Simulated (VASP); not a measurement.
# Ag2S (Fm-3m) in VASP: notebook

One crystal, Ag2S, is run at these levels: PBE; tasks: single point, relaxation of cell and atoms.

Everything below comes from runs of VASP 6.6.1. Logs are shortened: lines on timing, memory, paths and dates and some standing lists are left out, and cuts for length are marked.

## 1. The undisturbed crystal

The structure is cubic, space group Fm-3m (No. 225). Conventional cell: a = 6.235 Å, b = 6.235 Å, c = 6.235 Å, α = 90.00°, β = 90.00°, γ = 90.00°. S (site symmetry m-3m) has 8 Ag at 2.70 Å as nearest neighbours. Around Ag (site symmetry -43m) lie 4 S at 2.70 Å.

The cell was relaxed by an earlier calculation.

## 2. Single point, PBE (cell and atoms relaxed from a first guess)

Contents of INCAR:

```
SYSTEM = Ag2S
PREC = Accurate
ENCUT = 520
EDIFF = 1E-6
ISMEAR = -1
SIGMA = 0.05
LREAL = .False.
LASPH = .True.
NELM = 100
ALGO = Normal
ISIF = 2
LWAVE = .False.
LCHARG = .False.
GGA = PE
NBANDS = 21
```

Contents of KPOINTS:

```
regular mesh
0
Gamma
  11 11 11
  0 0 0
```

Contents of POSCAR:

```
Ag2S
1.0
    0.0000000000      3.1177041949      3.1177041949
    3.1177041949      0.0000000000      3.1177041949
    3.1177041949      3.1177041949      0.0000000000
S Ag
1 2
Direct
    0.0000000000      0.0000000000      0.0000000000
    0.2500000000      0.2500000000      0.2500000000
    0.7500000000      0.7500000000      0.7500000000
```

Potentials or basis: VASP PAW PBE potentials, release 64 (S, Ag).

Run with:

```sh
> cat potpaw_PBE.64/S/POTCAR potpaw_PBE.64/Ag/POTCAR > POTCAR
> mpirun -np 1 vasp_std > vasp.out
```

OUTCAR:

```text
SYSTEM = Ag2S
   PREC = Accurate
   ENCUT = 520
   EDIFF = 1E-6
   ISMEAR = -1
   LREAL = .False.
   LASPH = .True.
   NELM = 100
   ISIF = 2
   GGA = PE

 ion  position               nearest neighbor table
   1  0.000  0.000  0.000-   3 2.70   3 2.70   3 2.70   2 2.70   3 2.70   2 2.70   2 2.70   2 2.70

   2  0.250  0.250  0.250-   1 2.70   1 2.70   1 2.70   1 2.70   3 3.12   3 3.12   3 3.12   3 3.12
                             3 3.12   3 3.12
   3  0.750  0.750  0.750-   1 2.70   1 2.70   1 2.70   1 2.70   2 3.12   2 3.12   2 3.12   2 3.12
                             2 3.12   2 3.12

  LATTYP: Found a face centered cubic cell.
 ALAT       =     6.2354083898

  Lattice vectors:

 A1 = (   0.0000000000,   3.1177041949,   3.1177041949)
 A2 = (   3.1177041949,   0.0000000000,   3.1177041949)
 A3 = (   3.1177041949,   3.1177041949,   0.0000000000)

Analysis of symmetry for initial positions (statically):
=====================================================================
 Subroutine PRICEL returns:
 Original cell was already a primitive cell.

 Routine SETGRP: Setting up the symmetry group for a
 face centered cubic supercell.

 Subroutine GETGRP returns: Found 48 space group operations
 (whereof 48 operations were pure point group operations)
 out of a pool of 48 trial point group operations.

The static configuration has the point symmetry O_h .

Analysis of symmetry for dynamics (positions and initial velocities):
=====================================================================
 Subroutine PRICEL returns:
 Original cell was already a primitive cell.

 Routine SETGRP: Setting up the symmetry group for a
 face centered cubic supercell.

 Subroutine GETGRP returns: Found 48 space group operations
 (whereof 48 operations were pure point group operations)
 out of a pool of 48 trial point group operations.

The dynamic configuration has the point symmetry O_h .

 Subroutine INISYM returns: Found 48 space group operations
 (whereof 48 operations are pure point group operations),
 and found     1 'primitive' translations

----------------------------------------------------------------------------------------

                                     Primitive cell

  volume of cell :      60.6087

  direct lattice vectors                    reciprocal lattice vectors
     0.000000000  3.117704195  3.117704195    -0.160374419  0.160374419  0.160374419
[... 87 lines left out ...]
   NELM   =    100;   NELMIN=  2; NELMDL= -5     # of ELM steps
   EDIFF  = 0.1E-05   stopping-criterion for ELM
   LREAL  =      F    real-space projection
   EDIFFG = 0.1E-04   stopping-criterion for IOM
   NSW    =      0    number of steps for IOM
   IBRION =     -1    ionic relax: 0-MD 1-quasi-New 2-CG
   NFREE  =      0    steps in history (QN), initial steepest desc. (CG)
   ISIF   =      2    stress and relaxation
   ISYM   =      2    0-nonsym 1-usesym 2-fastsym
   POTIM  = 0.5000    time-step for ionic-motion
   TEBEG  =    0.0;   TEEND  =   0.0 temperature during run
   PSTRESS=    0.0 pullay stress
   NELECT =      28.0000    total number of electrons
   NUPDOWN=      -1.0000    fix difference up-down
   EMIN   =  10.00;   EMAX   =-10.00  energy-range for DOS
   EFERMI =   0.00;   METHOD = LEGACY
   ISMEAR =    -1;   SIGMA  =   0.05  broadening in eV -4-tet -1-fermi 0-gaus
   EFERMI_NEDOS =   21; number of points for ismear=-14 and -15
   IALGO  =     38    algorithm
   IMIX   =      4    mixing-type and parameters
     AMIX     =   0.40;   BMIX     =  1.00
     AMIX_MAG =   1.60;   BMIX_MAG =  1.00
  volume/ion in A,a.u.               =      20.20       136.34
  Fermi-wavevector in a.u.,A,eV,Ry     =   1.265560  2.391561 21.791650  1.601641
  Thomas-Fermi vector in A             =   2.398806
   LORBIT       =      0    0 simple, 1 ext, 2 COOP (PROOUT), +10 PAW based schemes
   GGA     = PE    functional components
   LHFCALC =     F    Hartree Fock is set to
   AEXX    =    0.0000 exact exchange contribution
   IVDW    =     0    specifies the selected vdW correction
   LEPSILON=     F    determine dielectric tensor
   LRPA    =     F    only Hartree local field effects (RPA)
 non-spin polarized calculation
  energy-cutoff  :      520.00
  volume of cell :       60.61
 maximum number of plane-waves:      1644
 NGX is ok and might be reduce to    36
   NGX = 17   NGY = 17   NGZ = 17

 number of electron      27.9999999 magnetization

 Free energy of the ion-electron system (eV)
  ---------------------------------------------------
  ext. energy  EPLUGINS =         0.00000000
  ---------------------------------------------------
  free energy    TOTEN  =        -9.51791049 eV

  energy without entropy =       -9.51655878  energy(sigma->0) =       -9.51723463

 E-fermi :   5.7852     XC(G=0): -10.5326

 val. band max:        5.7317456707   @ k =   0.0000   0.0000   0.0000
 cond. band min:       5.8309403982   @ k =   0.0909   0.0000   0.0000
 fundamental gap:      0.0991947275
 Fermi energy:         5.7852215043

 k-point     1 :       0.0000    0.0000    0.0000
  band No.  band energies     occupation
      1      -7.4798      2.00000
      2       0.1746      2.00000
      3       0.1746      2.00000
      4       0.1746      2.00000
      5       1.1013      2.00000
      6       1.1013      2.00000
[... 565 lines left out ...]
     20      15.3243      0.00000
     21      16.4206      0.00000

 [... further k-points ...]

------------------------ aborting loop because EDIFF is reached ----------------------------------------

  FORCE on cell =-STRESS in cart. coord.  units (eV):
  Direction    XX          YY          ZZ          XY          YZ          ZX
  --------------------------------------------------------------------------------------
  -------------------------------------------------------------------------------------
  Total       -0.0496167     -0.0496167     -0.0496167      0.0000000      0.0000000     -0.0000000
  in kB       -1.3116080     -1.3116080     -1.3116080      0.0000000      0.0000000     -0.0000000
  external PRESSURE =      -1.3116080 kB  Pullay stress =       0.0000000 kB

 VOLUME and BASIS-vectors are now :
 -----------------------------------------------------------------------------
  energy-cutoff  :      520.00
  volume of cell :       60.61
      direct lattice vectors                 reciprocal lattice vectors
     0.000000000  3.117704195  3.117704195    -0.160374419  0.160374419  0.160374419
     3.117704195  0.000000000  3.117704195     0.160374419 -0.160374419  0.160374419
     3.117704195  3.117704195  0.000000000     0.160374419  0.160374419 -0.160374419

 POSITION                                       TOTAL-FORCE (eV/Angst)
 -----------------------------------------------------------------------------------
      0.00000      0.00000      0.00000         0.000000     -0.000000      0.000000
      1.55885      1.55885      1.55885         0.000000      0.000000     -0.000000
      4.67656      4.67656      4.67656        -0.000000     -0.000000      0.000000
 -----------------------------------------------------------------------------------
    total drift:                                0.000000      0.000000      0.000000

  FREE ENERGIE OF THE ION-ELECTRON SYSTEM (eV)
  ---------------------------------------------------
  free  energy   TOTEN  =        -9.5179104889 eV

  energy  without entropy=       -9.5165587763  energy(sigma->0) =       -9.51723463
```

OSZICAR:

```text
N       E                     dE             d eps       ncg     rms          rms(c)
DAV:   1     0.155712060758E+03    0.15571E+03   -0.13733E+04  2352   0.123E+03
DAV:   2    -0.466037829191E+01   -0.16037E+03   -0.15276E+03  2637   0.268E+02
DAV:   3    -0.100389096997E+02   -0.53785E+01   -0.53419E+01  2727   0.486E+01
DAV:   4    -0.100802365709E+02   -0.41327E-01   -0.41315E-01  2672   0.470E+00
DAV:   5    -0.100807897708E+02   -0.55320E-03   -0.55318E-03  2765   0.562E-01    0.940E+00
DAV:   6    -0.952135698443E+01    0.55943E+00   -0.15007E+00  2872   0.131E+01    0.723E+00
DAV:   7    -0.952422287788E+01   -0.28659E-02   -0.20170E-01  2552   0.262E+00    0.367E+00
DAV:   8    -0.951814560933E+01    0.60773E-02   -0.96672E-03  2652   0.684E-01    0.447E-01
DAV:   9    -0.951777436639E+01    0.37124E-03   -0.12823E-03  2767   0.397E-01    0.149E-01
DAV:  10    -0.951789939100E+01   -0.12502E-03   -0.33595E-04  2627   0.102E-01    0.366E-02
DAV:  11    -0.951790869924E+01   -0.93082E-05   -0.24685E-05  2762   0.361E-02    0.874E-03
DAV:  12    -0.951791028772E+01   -0.15885E-05   -0.29579E-06  2692   0.131E-02    0.372E-03
DAV:  13    -0.951791048887E+01   -0.20115E-06   -0.14573E-06  2590   0.768E-03
   1 F= -.95179105E+01 E0= -.95172346E+01  d E =-.135171E-02
```

stdout:

```text
POSCAR found type information on POSCAR S Ag
 POSCAR found :  2 types and       3 ions
 scaLAPACK will be used
 LDA part: xc-table for (Slater+PW92), standard interpolation
 POSCAR, INCAR and KPOINTS ok, starting setup
 FFT: planning ... GRIDC
 FFT: planning ... GRID_SOFT
 FFT: planning ... GRID
 WAVECAR not read
 entering main loop
```

It took 25 s on 1 thread of Intel Xeon 6975P-C (Granite Rapids), shared host; peak memory 0.23 GiB.

Results:

```
Free energy            : -9.5179 eV
Pressure               : -0.1 GPa
Band gap on the k mesh : none (metal or under the smearing width)
```

## 3. Relaxation of cell and atoms, PBE (cell and atoms relaxed from a first guess)

Contents of INCAR:

```
SYSTEM = Ag2S
PREC = Accurate
ENCUT = 600
EDIFF = 1E-6
ISMEAR = -1
SIGMA = 0.05
LREAL = .FALSE.
LASPH = .TRUE.
NELM = 100
ALGO = Normal
ISIF = 3
LWAVE = .FALSE.
LCHARG = .FALSE.
GGA = PE
IBRION = 2
NSW = 100
EDIFFG = -0.005
```

Contents of KPOINTS:

```
Automatic mesh
0
G
  11 11 11
  0 0 0
```

Contents of POSCAR:

```
Ag2S
1.0
    0.0000000000      2.8239070144      2.8239070144
    2.8239070144      0.0000000000      2.8239070144
    2.8239070144      2.8239070144      0.0000000000
S Ag
1 2
Direct
    0.0000000000      0.0000000000      0.0000000000
    0.2500000000      0.2500000000      0.2500000000
    0.7500000000      0.7500000000      0.7500000000
```

Potentials or basis: VASP PAW PBE potentials, release 64 (S, Ag).

Run with:

```sh
> cat potpaw_PBE.64/S/POTCAR potpaw_PBE.64/Ag/POTCAR > POTCAR
> mpirun -np 1 vasp_std > vasp.out
```

OUTCAR:

```text
SYSTEM = Ag2S
   PREC = Accurate
   ENCUT = 600
   EDIFF = 1E-6
   ISMEAR = -1
   LREAL = .FALSE.
   LASPH = .TRUE.
   NELM = 100
   ISIF = 3
   GGA = PE
   IBRION = 2
   NSW = 100
   EDIFFG = -0.005

 ion  position               nearest neighbor table
   1  0.000  0.000  0.000-   2 2.45   3 2.45   3 2.45   3 2.45   3 2.45   2 2.45   2 2.45   2 2.45

   2  0.250  0.250  0.250-   1 2.45   1 2.45   1 2.45   1 2.45   3 2.82   3 2.82   3 2.82   3 2.82
                             3 2.82   3 2.82
   3  0.750  0.750  0.750-   1 2.45   1 2.45   1 2.45   1 2.45   2 2.82   2 2.82   2 2.82   2 2.82
                             2 2.82   2 2.82

  LATTYP: Found a face centered cubic cell.
 ALAT       =     5.6478140288

  Lattice vectors:

 A1 = (   0.0000000000,   2.8239070144,   2.8239070144)
 A2 = (   2.8239070144,   0.0000000000,   2.8239070144)
 A3 = (   2.8239070144,   2.8239070144,   0.0000000000)

Analysis of symmetry for initial positions (statically):
=====================================================================
 Subroutine PRICEL returns:
 Original cell was already a primitive cell.

 Routine SETGRP: Setting up the symmetry group for a
 face centered cubic supercell.

 Subroutine GETGRP returns: Found 48 space group operations
 (whereof 48 operations were pure point group operations)
[... 139 lines left out ...]
  volume/ion in A,a.u.               =      15.01       101.31
  Fermi-wavevector in a.u.,A,eV,Ry     =   1.397227  2.640377 26.561901  1.952245
  Thomas-Fermi vector in A             =   2.520504
   LORBIT       =      0    0 simple, 1 ext, 2 COOP (PROOUT), +10 PAW based schemes
   GGA     = PE    functional components
   LHFCALC =     F    Hartree Fock is set to
   AEXX    =    0.0000 exact exchange contribution
   IVDW    =     0    specifies the selected vdW correction
   LEPSILON=     F    determine dielectric tensor
   LRPA    =     F    only Hartree local field effects (RPA)
 conjugate gradient relaxation of ions
 non-spin polarized calculation
  energy-cutoff  :      600.00
  volume of cell :       45.04
 maximum number of plane-waves:      1520
   NGX = 15   NGY = 15   NGZ = 15

--------------------------------------- Ionic step        1  -------------------------------------------

 number of electron      28.0000005 magnetization

 Free energy of the ion-electron system (eV)
  ---------------------------------------------------
  ext. energy  EPLUGINS =         0.00000000
  ---------------------------------------------------
  free energy    TOTEN  =        -8.04668733 eV

  energy without entropy =       -8.04460034  energy(sigma->0) =       -8.04564383

 E-fermi :  10.3078     XC(G=0): -12.1865

 val. band max:       10.2940261504   @ k =   0.0909   0.0000   0.0000
 cond. band min:      10.3427650596   @ k =   0.0000   0.0000   0.0000
 fundamental gap:      0.0487389092
 Fermi energy:        10.3078060835
[... 1201 lines left out ...]
--------------------------------------- Ionic step        6  -------------------------------------------

 number of electron      28.0000002 magnetization

 Free energy of the ion-electron system (eV)
  ---------------------------------------------------
  ext. energy  EPLUGINS =         0.00000000
  ---------------------------------------------------
  free energy    TOTEN  =        -9.51000025 eV

  energy without entropy =       -9.50864710  energy(sigma->0) =       -9.50932367

 E-fermi :   5.8048     XC(G=0): -10.5405

 val. band max:        5.7515945880   @ k =   0.0000   0.0000   0.0000
 cond. band min:       5.8502641185   @ k =   0.0909   0.0000   0.0000
 fundamental gap:      0.0986695305
 Fermi energy:         5.8047600620
[... 534 lines left out ...]
  FREE ENERGIE OF THE ION-ELECTRON SYSTEM (eV)
  ---------------------------------------------------
  free  energy   TOTEN  =        -9.5100002544 eV

  energy  without entropy=       -9.5086470954  energy(sigma->0) =       -9.50932367

 reached required accuracy - stopping structural energy minimisation
```

It took 59 s on 1 thread of Intel Xeon 6975P-C (Granite Rapids), shared host; peak memory 0.22 GiB.

What came out:

```
Free energy                            : -9.5100 eV
Relaxed volume                         : 20.17 Å³/atom
Relaxed cell                           : a = 4.407 Å, b = 4.407 Å, c = 4.407 Å, α = 60.00°, β = 60.00°, γ = 60.00°
Space group after relaxing (to 0.05 Å) : Fm-3m (No. 225)
Energy gained by relaxing              : 487.8 meV/atom
Ionic steps                            : 6
Pressure after relaxing                : 0.0 GPa
Band gap on the k mesh                 : none (metal or under the smearing width)
```

Step by step:
```csv
step,energy change (eV),largest force (eV/Å),pressure (GPa),volume (Å³)
1,0.0000,0.0000,41.20,45.04
2,-1.0071,0.0000,-8.01,75.18
3,-1.4633,0.0000,0.13,60.37
4,-1.4632,0.0000,-0.23,60.71
5,-1.4633,0.0000,0.05,60.48
6,-1.4633,0.0000,-0.02,60.52
```

Final structure:
```cif
data_structure
_symmetry_space_group_name_H-M 'P 1'
_symmetry_Int_Tables_number 1
_cell_length_a 4.4069
_cell_length_b 4.4069
_cell_length_c 4.4069
_cell_angle_alpha 60.000
_cell_angle_beta 60.000
_cell_angle_gamma 60.000
_cell_volume 60.52
loop_
_atom_site_label
_atom_site_type_symbol
_atom_site_fract_x
_atom_site_fract_y
_atom_site_fract_z
_atom_site_occupancy
S1 S 0.00000 0.00000 0.00000 1
Ag1 Ag 0.25000 0.25000 0.25000 1
Ag2 Ag 0.75000 0.75000 0.75000 1
```

Levels at points of the mesh, in eV from the Fermi level:
| k point | band 12 | band 13 | band 14 | band 15 | band 16 | band 17 |
| --- | --- | --- | --- | --- | --- | --- |
| (0.00, 0.00, 0.00) | -1.25 | -0.05 | -0.05 | -0.05 | 4.42 | 4.42 |

Caveat: the volume moved by over 15 % at a fixed basis, so the end points are rough.
